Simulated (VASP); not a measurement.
# Si (Fd-3m) in VASP: single point with HSE06

Aim: the single point of Si with HSE06.

All numbers are computed with VASP 6.6.1; they aren't measurements. Logs are shortened: lines on timing, memory, paths and dates and some standing lists are left out, and cuts for length are marked.

### Step 1. Starting point

It takes space group Fd-3m (No. 227, cubic). The conventional cell has a = 5.431 Å, b = 5.431 Å, c = 5.431 Å, α = 90.00°, β = 90.00°, γ = 90.00°. Si (site symmetry -43m) is surrounded by 4 Si at 2.35 Å.

### Step 2. Single point, HSE06

File POSCAR:

```
Si
1.0
    0.0000000000      2.7155000000      2.7155000000
    2.7155000000      0.0000000000      2.7155000000
    2.7155000000      2.7155000000      0.0000000000
Si
2
Direct
    0.0000000000      0.0000000000      0.0000000000
    0.2500000000      0.2500000000      0.2500000000
```

File INCAR.step1:

```
SYSTEM = Si
  PREC = Accurate
  ENCUT = 520
  EDIFF = 1E-5
  ISMEAR = -1
  SIGMA = 0.02
  LREAL = .FALSE.
  LASPH = .TRUE.
  NELM = 60
  ALGO = Normal
  ISIF = 2
  LWAVE = .TRUE.
  LCHARG = .FALSE.
  NBANDS = 11
  GGA = PE
```

File INCAR.step2:

```
SYSTEM = Si
  PREC = Accurate
  ENCUT = 520
  EDIFF = 1E-7
  ISMEAR = -1
  SIGMA = 0.02
  LREAL = .FALSE.
  LASPH = .TRUE.
  NELM = 60
  ALGO = Normal
  ISIF = 2
  LWAVE = .FALSE.
  LCHARG = .FALSE.
  GGA = PE
  LHFCALC = .TRUE.
  HFSCREEN = 0.2
  PRECFOCK = Normal
  NBANDS = 11
  ISTART = 1
```

File KPOINTS:

```
Automatic mesh
0
G
  8 8 8
  0 0 0
```

Potentials or basis: VASP PAW PBE potentials, release 64 (Si).

Started as:

```sh
$ cat potpaw_PBE.64/Si/POTCAR > POTCAR
$ cp INCAR.step1 INCAR
$ mpirun -np 1 vasp_std > vasp.out
$ cp INCAR.step2 INCAR
$ mpirun -np 1 vasp_std > vasp.out
```

OUTCAR:

```text
SYSTEM = Si
   PREC = Accurate
   ENCUT = 520
   EDIFF = 1E-7
   ISMEAR = -1
   LREAL = .FALSE.
   LASPH = .TRUE.
   NELM = 60
   ISIF = 2
   GGA = PE
   LHFCALC = .TRUE.
   HFSCREEN = 0.2
   PRECFOCK = Normal
   ISTART = 1

 ion  position               nearest neighbor table
   1  0.000  0.000  0.000-   2 2.35   2 2.35   2 2.35   2 2.35
   2  0.250  0.250  0.250-   1 2.35   1 2.35   1 2.35   1 2.35

  LATTYP: Found a face centered cubic cell.
 ALAT       =     5.4310000000

  Lattice vectors:

 A1 = (   0.0000000000,   2.7155000000,   2.7155000000)
 A2 = (   2.7155000000,   0.0000000000,   2.7155000000)
 A3 = (   2.7155000000,   2.7155000000,   0.0000000000)

Analysis of symmetry for initial positions (statically):
=====================================================================
 Subroutine PRICEL returns:
 Original cell was already a primitive cell.

 Routine SETGRP: Setting up the symmetry group for a
 face centered cubic supercell.

 Subroutine GETGRP returns: Found 48 space group operations
 (whereof 24 operations were pure point group operations)
 out of a pool of 48 trial point group operations.

The static configuration has the point symmetry T_d .
 The point group associated with its full space group is O_h .

Analysis of symmetry for dynamics (positions and initial velocities):
=====================================================================
 Subroutine PRICEL returns:
 Original cell was already a primitive cell.

 Routine SETGRP: Setting up the symmetry group for a
 face centered cubic supercell.

 Subroutine GETGRP returns: Found 48 space group operations
 (whereof 24 operations were pure point group operations)
 out of a pool of 48 trial point group operations.

The dynamic configuration has the point symmetry T_d .
 The point group associated with its full space group is O_h .

 Subroutine INISYM returns: Found 48 space group operations
 (whereof 24 operations are pure point group operations),
 and found     1 'primitive' translations

----------------------------------------------------------------------------------------

                                     Primitive cell

  volume of cell :      40.0479

  direct lattice vectors                    reciprocal lattice vectors
     0.000000000  2.715500000  2.715500000    -0.184128153  0.184128153  0.184128153
     2.715500000  0.000000000  2.715500000     0.184128153 -0.184128153  0.184128153
     2.715500000  2.715500000  0.000000000     0.184128153  0.184128153 -0.184128153

  length of vectors
     3.840296929  3.840296929  3.840296929     0.318919316  0.318919316  0.318919316

  position of ions in fractional coordinates (direct lattice)
     0.000000000  0.000000000  0.000000000
     0.250000000  0.250000000  0.250000000

  ion indices of the primitive-cell ions
   primitive index   ion index
                 1           1
                 2           2

----------------------------------------------------------------------------------------

 KPOINTS: Automatic mesh

Automatic generation of k-mesh.
 Grid dimensions read from file:
 generate k-points for:    8    8    8

 Generating k-lattice:

  Cartesian coordinates                     Fractional coordinates (reciprocal lattice)
    -0.023016019  0.023016019  0.023016019     0.125000000  0.000000000  0.000000000
     0.023016019 -0.023016019  0.023016019     0.000000000  0.125000000  0.000000000
     0.023016019  0.023016019 -0.023016019     0.000000000  0.000000000  0.125000000

  Length of vectors
     0.039864915  0.039864915  0.039864915

  Shift w.r.t. Gamma in fractional coordinates (k-lattice)
     0.000000000  0.000000000  0.000000000

 Subroutine IBZKPT returns following result:
 ===========================================

 Found     29 irreducible k-points:

 Following reciprocal coordinates:
            Coordinates               Weight
  0.000000  0.000000  0.000000      1.000000
  0.125000  0.000000  0.000000      8.000000
  0.250000  0.000000  0.000000      8.000000
  0.375000  0.000000  0.000000      8.000000
  0.500000  0.000000  0.000000      4.000000
  0.125000  0.125000  0.000000      6.000000
[... 16 lines left out ...]
  0.500000  0.250000  0.125000     48.000000
 -0.375000  0.250000  0.125000     24.000000
 [... further k-points ...]
   k-points           NKPTS =     29   k-points in BZ     NKDIM =    512   number of bands    NBANDS=     11
   number of dos      NEDOS =    301   number of ions     NIONS =      2
   total plane-waves  NPLWV =  27000
   dimension x,y,z NGX =    30 NGY =   30 NGZ =   30
   dimension x,y,z NGXF=    60 NGYF=   60 NGZF=   60
   ions per type =               2
   NGX,Y,Z   is equivalent  to a cutoff of  12.99, 12.99, 12.99 a.u.
   NGXF,Y,Z  is equivalent  to a cutoff of  25.97, 25.97, 25.97 a.u.
 SYSTEM =  Si
   PREC   = accura    normal or accurate (medium, high low for compatibility)
   ISTART =      1    job   : 0-new  1-cont  2-samecut
   ICHARG =      0    charge: 1-file 2-atom 10-const
   ISPIN  =      1    spin polarized calculation?
   LNONCOLLINEAR =      F non collinear calculations
   LSORBIT =      F    spin-orbit coupling
   LASPH  =      T    aspherical Exc in radial PAW
   ENCUT  =  520.0 eV  38.22 Ry    6.18 a.u.   7.14  7.14  7.14*2*pi/ulx,y,z
   NELM   =     60;   NELMIN=  2; NELMDL=  0     # of ELM steps
   EDIFF  = 0.1E-06   stopping-criterion for ELM
   LREAL  =      F    real-space projection
   EDIFFG = 0.1E-05   stopping-criterion for IOM
   NSW    =      0    number of steps for IOM
   IBRION =     -1    ionic relax: 0-MD 1-quasi-New 2-CG
   NFREE  =      0    steps in history (QN), initial steepest desc. (CG)
   ISIF   =      2    stress and relaxation
   ISYM   =      3    0-nonsym 1-usesym 2-fastsym
   POTIM  = 0.5000    time-step for ionic-motion
   TEBEG  =    0.0;   TEEND  =   0.0 temperature during run
   PSTRESS=    0.0 pullay stress
   NELECT =       8.0000    total number of electrons
   NUPDOWN=      -1.0000    fix difference up-down
   EMIN   =  10.00;   EMAX   =-10.00  energy-range for DOS
   EFERMI =   0.00;   METHOD = LEGACY
   ISMEAR =    -1;   SIGMA  =   0.02  broadening in eV -4-tet -1-fermi 0-gaus
   EFERMI_NEDOS =   21; number of points for ismear=-14 and -15
   IALGO  =     38    algorithm
   IMIX   =      1    mixing-type and parameters
     AMIX     =   0.40;   BMIX     =  1.00
     AMIX_MAG =   1.60;   BMIX_MAG =  1.00
  volume/ion in A,a.u.               =      20.02       135.13
  Fermi-wavevector in a.u.,A,eV,Ry     =   0.956999  1.808467 12.460868  0.915848
  Thomas-Fermi vector in A             =   2.085978
   LORBIT       =      0    0 simple, 1 ext, 2 COOP (PROOUT), +10 PAW based schemes
   GGA     = PE    functional components
   LHFCALC =     T    Hartree Fock is set to
   PRECFOCK=normal    Normal, Fast or Accurate (Low or Medium for compatibility)
   ENCUT4O =  -1.0   cutoff for four orbital integrals eV
   NKREDX  =     1    reduce k-point grid by
   NKREDY  =     1    reduce k-point grid by
   NKREDZ  =     1    reduce k-point grid by
   AEXX    =    0.2500 exact exchange contribution
   HFSCREEN=    0.2000 screening length (either q_TF or 0.3 A-1)
   HFSCREENC=   0.2000 screening length for correlation (either q_TF or 0.3 A-1)
   ENCUTFOCK=  -1.0 apply spherical cutoff to Coloumb kernel
   IVDW    =     0    specifies the selected vdW correction
   LEPSILON=     F    determine dielectric tensor
   LRPA    =     F    only Hartree local field effects (RPA)
 non-spin polarized calculation
  energy-cutoff  :      520.00
  volume of cell :       40.05
 maximum number of plane-waves:      1090
 NGX is ok and might be reduce to    30
  NGX = 24; NGY = 24; NGZ = 24

 number of electron       8.0000000 magnetization

 Free energy of the ion-electron system (eV)
  ---------------------------------------------------
  ext. energy  EPLUGINS =         0.00000000
  ---------------------------------------------------
  free energy    TOTEN  =       -12.58402867 eV

  energy without entropy =      -12.58402867  energy(sigma->0) =      -12.58402867

 E-fermi :   5.9098     XC(G=0):  -7.8372

 val. band max:        5.4645671745   @ k =   0.0000   0.0000   0.0000
 cond. band min:       6.6642673506   @ k =   0.3750   0.3750   0.0000
 fundamental gap:      1.1997001761
 Fermi energy:         5.9098274254

 k-point     1 :       0.0000    0.0000    0.0000
  band No.  band energies     occupation
      1      -7.8358      2.00000
      2       5.4646      2.00000
      3       5.4646      2.00000
      4       5.4646      2.00000
      5       8.8034      0.00000
      6       8.8034      0.00000
      7       8.8034      0.00000
      8       9.7959      0.00000
      9      14.2683      0.00000
     10      14.2683      0.00000
     11      14.2738      0.00000

 k-point     2 :       0.1250    0.0000    0.0000
  band No.  band energies     occupation
      1      -7.6095      2.00000
      2       3.7682      2.00000
      3       5.1641      2.00000
      4       5.1641      2.00000
      5       8.7461      0.00000
      6       9.2520      0.00000
      7       9.2520      0.00000
      8      11.1539      0.00000
      9      13.7322      0.00000
     10      13.7322      0.00000
     11      15.1260      0.00000

 k-point     3 :       0.2500    0.0000    0.0000
  band No.  band energies     occupation
      1      -6.9484      2.00000
      2       1.1688      2.00000
      3       4.6492      2.00000
      4       4.6492      2.00000
      5       8.2418      0.00000
      6       9.8090      0.00000
      7       9.8090      0.00000
      8      13.4738      0.00000
      9      13.6853      0.00000
     10      13.6853      0.00000
     11      15.3996      0.00000

 k-point     4 :       0.3750    0.0000    0.0000
  band No.  band energies     occupation
      1      -5.9540      2.00000
      2      -1.1079      2.00000
      3       4.2798      2.00000
      4       4.2798      2.00000
      5       7.8537      0.00000
      6       9.7405      0.00000
      7       9.7405      0.00000
      8      14.2930      0.00000
      9      15.1842      0.00000
     10      15.1842      0.00000
     11      16.3079      0.00000

 k-point     5 :       0.5000    0.0000    0.0000
  band No.  band energies     occupation
      1      -5.2425      2.00000
      2      -2.2593      2.00000
      3       4.1517      2.00000
      4       4.1517      2.00000
      5       7.7176      0.00000
      6       9.6177      0.00000
      7       9.6177      0.00000
      8      14.0996      0.00000
      9      17.2857      0.00000
     10      17.2857      0.00000
     11      18.0259      0.00000
[... 211 lines left out ...]
 k-point    21 :       0.5000    0.5000    0.0000
  band No.  band energies     occupation
      1      -3.2150      2.00000
      2      -3.2150      2.00000
      3       2.3263      2.00000
      4       2.3263      2.00000
      5       6.7670      0.00000
      6       6.7670      0.00000
      7      16.9721      0.00000
      8      16.9721      0.00000
      9      17.7159      0.00000
     10      17.7159      0.00000
     11      19.3301      0.00000

 k-point    22 :       0.3750    0.2500    0.1250
  band No.  band energies     occupation
      1      -6.3595      2.00000
      2       0.7547      2.00000
      3       2.5365      2.00000
      4       3.9297      2.00000
      5       8.6272      0.00000
      6      10.2668      0.00000
      7      10.4667      0.00000
      8      11.9510      0.00000
      9      14.3513      0.00000
     10      17.0170      0.00000
     11      17.6991      0.00000

 k-point    23 :       0.5000    0.2500    0.1250
  band No.  band energies     occupation
      1      -5.3694      2.00000
      2      -0.9910      2.00000
      3       1.8591      2.00000
      4       3.3781      2.00000
      5       9.0961      0.00000
      6       9.8245      0.00000
      7      11.4117      0.00000
      8      12.4068      0.00000
      9      15.6655      0.00000
     10      16.4149      0.00000
     11      18.5979      0.00000

 k-point    24 :      -0.3750    0.2500    0.1250
  band No.  band energies     occupation
      1      -4.6406      2.00000
      2      -2.0537      2.00000
      3       1.7146      2.00000
      4       3.1230      2.00000
      5       9.3316      0.00000
      6       9.3360      0.00000
      7      12.3839      0.00000
      8      13.6263      0.00000
      9      13.9907      0.00000
     10      17.2341      0.00000
     11      18.4678      0.00000

 [... further k-points ...]
[... 5 lines left out ...]
  --------------------------------------------------------------------------------------
  -------------------------------------------------------------------------------------
  Total        0.0286315      0.0286315      0.0286315      0.0000000      0.0000000      0.0000000
  in kB        1.1454496      1.1454496      1.1454496      0.0000000      0.0000000      0.0000000
  external PRESSURE =       1.1454496 kB  Pullay stress =       0.0000000 kB

 VOLUME and BASIS-vectors are now :
 -----------------------------------------------------------------------------
  energy-cutoff  :      520.00
  volume of cell :       40.05
      direct lattice vectors                 reciprocal lattice vectors
     0.000000000  2.715500000  2.715500000    -0.184128153  0.184128153  0.184128153
     2.715500000  0.000000000  2.715500000     0.184128153 -0.184128153  0.184128153
     2.715500000  2.715500000  0.000000000     0.184128153  0.184128153 -0.184128153

 POSITION                                       TOTAL-FORCE (eV/Angst)
 -----------------------------------------------------------------------------------
      0.00000      0.00000      0.00000         0.000000      0.000000      0.000000
      1.35775      1.35775      1.35775        -0.000000     -0.000000     -0.000000
 -----------------------------------------------------------------------------------
    total drift:                               -0.000000     -0.000000     -0.000000

  FREE ENERGIE OF THE ION-ELECTRON SYSTEM (eV)
  ---------------------------------------------------
  free  energy   TOTEN  =       -12.5840286727 eV

  energy  without entropy=      -12.5840286727  energy(sigma->0) =      -12.58402867
```

It took 20 min on 1 thread of Intel Xeon 6975P-C (Granite Rapids), shared host; peak memory 0.3 GiB.

What came out:

* Free energy: -12.5840 eV
* Pressure: 0.1 GPa
* Band gap on the k mesh: 1.20 eV, indirect (least direct gap 3.34 eV)

Caveat: the PAW data sets were made with another functional, which shifts forces and pressure a little.
